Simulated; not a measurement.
The calculation used an electronic-structure code, DFT PBE, scalar-relativistic, plane waves, PAW. Each cell gets a short relaxation within its symmetry: 420 eV, a coarse mesh through Γ, smearing of 0.15 eV, at most 16 steps to 0.08 eV/Å and 0.8 GPa. No spin polarisation. Energies are free energies per atom, good to about 0.1 eV/atom between metallic cells, end volumes are rough, and groups of ends are read at 0.1 Å.

Two trial cells of Nb2PdS5, not yet relaxed:

A.

```
Nb Pd S
1.0
    -2.23373    2.23373    8.11222
     2.23373   -2.23373    8.11222
     2.23373    2.23373   -8.11222
Nb Pd S
2 1 5
Direct
  0.25315 0.25315 0.00000
  0.74685 0.74685 0.00000
  0.00000 0.00000 0.00000
  0.64259 0.14259 0.50000
  0.35741 0.85741 0.50000
  0.14259 0.64259 0.50000
  0.85741 0.35741 0.50000
  0.50000 0.50000 0.00000
```

B.

```
Nb Pd S
1.0
     1.72500   -6.05000    0.00000
     1.72500    6.05000    0.00000
     0.00000    0.00000   15.10000
Nb Pd S
4 2 10
Direct
  0.77870 0.22130 0.61040
  0.77870 0.22130 0.88960
  0.22130 0.77870 0.38960
  0.22130 0.77870 0.11040
  0.29890 0.70110 0.75000
  0.70110 0.29890 0.25000
  0.41960 0.58040 0.86200
  0.41960 0.58040 0.63800
  0.67290 0.32710 0.75000
  0.14560 0.85440 0.54910
  0.14560 0.85440 0.95090
  0.58040 0.41960 0.13800
  0.58040 0.41960 0.36200
  0.32710 0.67290 0.25000
  0.85440 0.14560 0.45090
  0.85440 0.14560 0.04910
```

Question: Which is lower as given, and which after relaxing?

Answer: As given, B is lower by 0.78 eV/atom. Relaxed, B is lower by 0.48 eV/atom, so the order holds. A goes from I4/mmm at 20.2 Å³/atom to I4/mmm at 15.8 Å³/atom and gains 0.39 eV/atom. B goes from Cmcm at 19.7 Å³/atom to Cmcm at 22.5 Å³/atom and gains 0.09 eV/atom. The closest pair in A goes from Nb–S at 2.80 Å to Nb–S at 2.59 Å. The closest pair in B goes from Pd–S at 2.23 Å to Pd–S at 2.38 Å. At the end: counting S atoms around Nb and Pd (those within 1.25 times the shortest such distance or 1.15 times the sum of covalent radii, 1.27 where that leaves under three; a plus sign parts nearer from farther groups), A has Nb 8, Pd 8+4 and B has Nb 6, Pd 4.

Weakly bound directions are ill-defined at this level, which has no dispersion term (Cmcm), and this can change margins and order among such cells.

Time and hardware: of two of the runs behind this (PBE cell relaxation; inputs of 8 to 16 atoms), the shorter took 58 s of wall time and the longer 2.3 min, on one thread of Arm Neoverse V2. Launch command: `dft run input.yaml --threads 1 --pin off --max-ram 2560MiB --backend cpu --events-out ev --progress --plain --runs-dir out`. The hosts were shared, and the program was a development build.
